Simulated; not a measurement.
All numbers below come from DFT PBE, scalar-relativistic, plane waves, PAW. Several structures of LaNb2F3 were relaxed, and the powder pattern of one of them was computed from 10° to 70° in 2θ (λ = 1.5406 Å; lines under 1 % are left out).

Cu Kα1 powder pattern (kinematic, no thermal factors).
```
2θ (°)  relative intensity
 20.44                  72
 25.79                   2
 27.79                 100
 30.87                   7
 33.13                  69
 40.64                  28
 45.47                  52
 49.56                  39
 50.33                  36
 52.66                   6
 54.13                  16
 55.97                   8
 57.40                  13
 62.61                   8
 69.52                  14
```

Question: Which structure gives it?
1.

```
La Nb F
1.0
     3.98618    0.00000    0.00000
    -1.99309    3.45213    0.00000
     0.00000    0.00000    8.68329
La Nb F
1 2 3
Direct
  0.00000 0.00000 0.00000
  0.33333 0.66667 0.58775
  0.66667 0.33333 0.41225
  0.33333 0.66667 0.06758
  0.66667 0.33333 0.93242
  0.00000 0.00000 0.50000
```

2.

```
La Nb F
1.0
     5.33771    0.00000    0.00000
    -2.66885    4.62259    0.00000
     0.00000    0.00000    4.35493
La Nb F
1 2 3
Direct
  0.00000 0.00000 0.50000
  0.33333 0.66667 0.50000
  0.66667 0.33333 0.50000
  0.33333 0.66667 0.00000
  0.66667 0.33333 0.00000
  0.00000 0.00000 0.00000
```

3.

```
La Nb F
1.0
     2.59301    1.49708    4.48473
    -2.59301    1.49708    4.48473
     0.00000   -2.99415    4.48473
La Nb F
1 2 3
Cartesian
  0.0000 0.0000 0.0000
  0.0000 0.0000 9.5606
  0.0000 0.0000 3.8936
  -1.2965 0.7485 2.2424
  1.2965 0.7485 2.2424
  0.0000 -1.4971 2.2424
```

Answer: 1. Its strongest line, at 2θ = 27.79°, has d = λ/(2 sin θ) = 3.208 Å and is the (1 0 1) reflection of the conventional P-3m1 cell with a = 3.986 Å, c = 8.683 Å. The others have their strongest lines at 33.6° (2); 40.1° (3).

The cells needn't be stable.
